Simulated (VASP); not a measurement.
# GaP: convergence, infrared activities and static dielectric tensor

GaP, F-43m (no. 216), 2 atoms in the cell. PBEsol, infrared activities and static dielectric tensor; PAW potentials Ga_d, P (PBE set). VASP 6.6.1.

Wanted: optical frequencies within 3 cm⁻¹; ion-clamped dielectric constant, mean within 1 %; static dielectric constant, mean within 3 %; Born charges within 0.03 e.

Geometry: relaxed with this functional.

POSCAR:
```
GaP
1.0
    0.0000000000      2.7185823734      2.7185823734
    2.7185823734      0.0000000000      2.7185823734
    2.7185823734      2.7185823734      0.0000000000
Ga P
1 1
Direct
    0.0000000000      0.0000000000      0.0000000000
    0.7500000000      0.7500000000      0.7500000000
```

The series start from k mesh: 8x8x8; Plane-wave cutoff (eV): 370; SCF threshold (eV): 1e-8; Method: perturbation theory (IBRION 8, LEPSILON). Each series keeps the choices made before it, and each single choice may use up half of a tolerance.

## k mesh

| k mesh | Optical frequencies, largest deviation (cm⁻¹) | Ion-clamped dielectric constant, mean | Static dielectric constant, mean | Born charges, largest deviation (e) | Time (s) |
|---|---|---|---|---|---|
| 4x4x4 | 2.5 | 20.22 | 24.14 | 0.833 | 41 |
| 6x6x6 | 0.4 | 13.36 | 15.82 | 0.208 | 61 |
| 8x8x8 | 0.1 | 11.51 | 13.67 | 0.058 | 96 |
| 10x10x10 | 0.0 | 10.91 | 13 | 0.017 | 151 |
| 12x12x12 | 0.0 | 10.71 | 12.77 | 0.005 | 230 |
| 16x16x16 (reference) | 0.0 | 10.61 | 12.66 | 0.000 | 462 |

## Plane-wave cutoff (eV)

| Plane-wave cutoff (eV) | Optical frequencies, largest deviation (cm⁻¹) | Ion-clamped dielectric constant, mean | Static dielectric constant, mean | Born charges, largest deviation (e) | Time (s) |
|---|---|---|---|---|---|
| 230 | 0.8 | 10.59 | 12.67 | 0.020 | 271 |
| 280 | 0.5 | 10.6 | 12.65 | 0.001 | 430 |
| 330 | 0.7 | 10.61 | 12.66 | 0.002 | 444 |
| 370 | 0.7 | 10.61 | 12.66 | 0.001 | 462 |
| 430 | 0.0 | 10.61 | 12.65 | 0.000 | 732 |
| 510 (reference) | 0.0 | 10.61 | 12.65 | 0.000 | 749 |

## SCF threshold (eV)

| SCF threshold (eV) | Optical frequencies, largest deviation (cm⁻¹) | Ion-clamped dielectric constant, mean | Static dielectric constant, mean | Born charges, largest deviation (e) | Time (s) |
|---|---|---|---|---|---|
| 1e-5 | 0.1 | 10.6 | 12.65 | 0.000 | 284 |
| 1e-6 | 0.1 | 10.6 | 12.65 | 0.000 | 336 |
| 1e-7 | 0.0 | 10.6 | 12.65 | 0.000 | 396 |
| 1e-8 (reference) | 0.0 | 10.6 | 12.65 | 0.000 | 430 |

## Method

| Method | Optical frequencies, largest deviation (cm⁻¹) | Ion-clamped dielectric constant, mean | Static dielectric constant, mean | Born charges, largest deviation (e) | SCF iterations | Time (s) |
|---|---|---|---|---|---|---|
| perturbation theory (IBRION 8, LEPSILON) | 0.0 | 10.6 | 12.65 | 0.000 | 112 | 284 |
| IBRION 6 with LEPSILON | 0.8 | 10.6 | 12.63 | 0.000 | 98 | 252 |
| IBRION 8, LEPSILON, LPEAD | 0.1 | 10.58 | 12.63 | 0.001 | 73 | 275 |

## Question

The rows run from the loosest to the tightest (no order: method). For each series: choose the loosest value from which every tighter one stays within half of the tolerance; where there is no order, keep the first row unless others stay within half of the tolerance and take at least 30 % less time, and then take the fastest.

## Answer

- k mesh: 16x16x16, the tightest run, since the next looser one is off by more than half of the tolerance (convergence isn't shown beyond it)
- Plane-wave cutoff (eV): 280
- SCF threshold (eV): 1e-5
- Method: perturbation theory (IBRION 8, LEPSILON)

## All choices together

| Input | Optical frequencies, largest deviation (cm⁻¹) | Ion-clamped dielectric constant, mean | Static dielectric constant, mean | Born charges, largest deviation (e) | Time (s) |
|---|---|---|---|---|---|
| program defaults, k mesh 4x4x4 (naive) | 8.5 | 20.15 | 24.29 | 0.835 | 7.1 |
| chosen settings | 0.4 | 10.6 | 12.65 | 0.001 | 284 |
| reference settings throughout | 0.0 | 10.61 | 12.65 | 0.000 | 749 |

The chosen settings stay within the tolerance of the reference run, but the reference itself isn't shown to be converged in: k mesh.

Values of the reference run: Optical frequencies: 356.1, 356.1, 356.1 cm⁻¹.

## The input

INCAR:
```
SYSTEM = GaP
  PREC = Accurate
  ENCUT = 280
  EDIFF = 1E-5
  ISMEAR = 0
  SIGMA = 0.02
  LREAL = .False.
  LASPH = .True.
  ALGO = Normal
  NELM = 120
  LWAVE = .False.
  LCHARG = .False.
  GGA = PS
  IBRION = 8
  NSW = 1
  LEPSILON = .True.
  KPAR = 2
```

KPOINTS:
```
Automatic mesh
0
Gamma
  16 16 16
  0 0 0
```

Commands:
```
cat potpaw_PBE.64/Ga_d/POTCAR potpaw_PBE.64/P/POTCAR > POTCAR
mpirun -np 2 vasp_std > vasp.out
```

Limits: differences of forces, stresses or dipoles magnify SCF noise, so a threshold of 1e-7 eV is safer than a looser one that happens to pass; the cell was relaxed beforehand at a higher cutoff and on a dense mesh; whether these settings would do for relaxing it wasn't tried.

The chosen input took VASP 6.6.1 284 s on 2 cores (AMD EPYC 9R45 (Zen 5)), a shared host.

## An input that fails: wide smearing on an insulator

It runs to its end, but against the unchanged starting input it is off by 39.0 cm⁻¹ in the optical frequencies, 4131 % in the ion-clamped dielectric constant, mean, 3469 % in the static dielectric constant, mean, 0.903 e in the Born charges.

Changes against the starting input:
```
- ISMEAR = 0
- SIGMA = 0.02
+ ISMEAR = -1
+ SIGMA = 1.0
```
